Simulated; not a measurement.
**Calculated ¹⁷O NMR of the central transition for CeSiO4**

Cell: a structure deposited in the COD, ions relaxed with PBE at fixed cell.

Space group I4_1/amd:1 (No. 141); a = 6.9564, c = 6.1953 Å.

```csv
site,Wyckoff,site symmetry,x,y,z
Ce,4a,-4m2,0.0000,0.5000,0.2500
Si,4b,-4m2,0.5000,0.0000,0.2500
O,16h,.m.,0.5000,0.3194,0.8312
```

One atom of each set is listed; the run and its k-mesh use a cell of 12 atoms with edges of 5.81, 5.81, 5.81 Å.

The numbers come from a DFT calculation (r2SCAN, plane waves and PAW, scalar-relativistic, 500 eV cutoff, Γ-centred 5×5×5 k-points, Fermi–Dirac smearing 0.02 eV).

¹⁷O has I = 5/2 and Q = -25.58 mb (Pyykkö 2018); at 11.7 T its Larmor frequency is ν₀ = 67.6 MHz. Only the quadrupole interaction is simulated: positions count from each site's isotropic chemical shift, and J coupling is left out, as are shift anisotropy and dipolar coupling, which fast spinning averages.

(1) Simulate the second-order pattern (fast magic-angle spinning, Gaussian broadening 0.05 kHz) of site O (1 Si at 1.63 Å, 2 Ce at 2.28–2.41 Å).

Answers

(1) The calculation gives C_Q = -2.60 MHz and η = 0.51, so ν_Q = 0.390 MHz and the centre of gravity lies at -9.65 ppm (-0.652 kHz).

offset (kHz), height and a bar:
```
   -1.635          0 
   -1.562          4 #
   -1.490          9 ###
   -1.418          9 ###
   -1.345          9 ###
   -1.273         12 ####
   -1.200         27 ########
   -1.128         32 #########
   -1.055         35 ###########
   -0.983         41 ############
   -0.910         58 #################
   -0.838        100 ##############################
   -0.765         75 #######################
   -0.693         69 #####################
   -0.621         70 #####################
   -0.548         80 ########################
   -0.476         94 ############################
   -0.403         69 #####################
   -0.331         57 #################
   -0.258         50 ###############
   -0.186         46 ##############
   -0.113         41 ############
   -0.041         15 ####
    0.032          0
```

At O V_zz points along its shortest bond, to Si (within 3°).

The largest force is 0.4 eV/Å, so the atoms aren't at the calculated equilibrium and relaxing them would move these values. Without spin–orbit coupling the gradients at and beside Ce can be off by some per cent, at some sites by more.

The run took 52 s of wall time (52 s of CPU time) and 0.79 GiB at its peak, on 1 thread of Arm Neoverse V2 (aarch64; 8 cores open to the job, memory cap 2.5 GiB, no GPU), a shared host with a load of 0.5 a core.
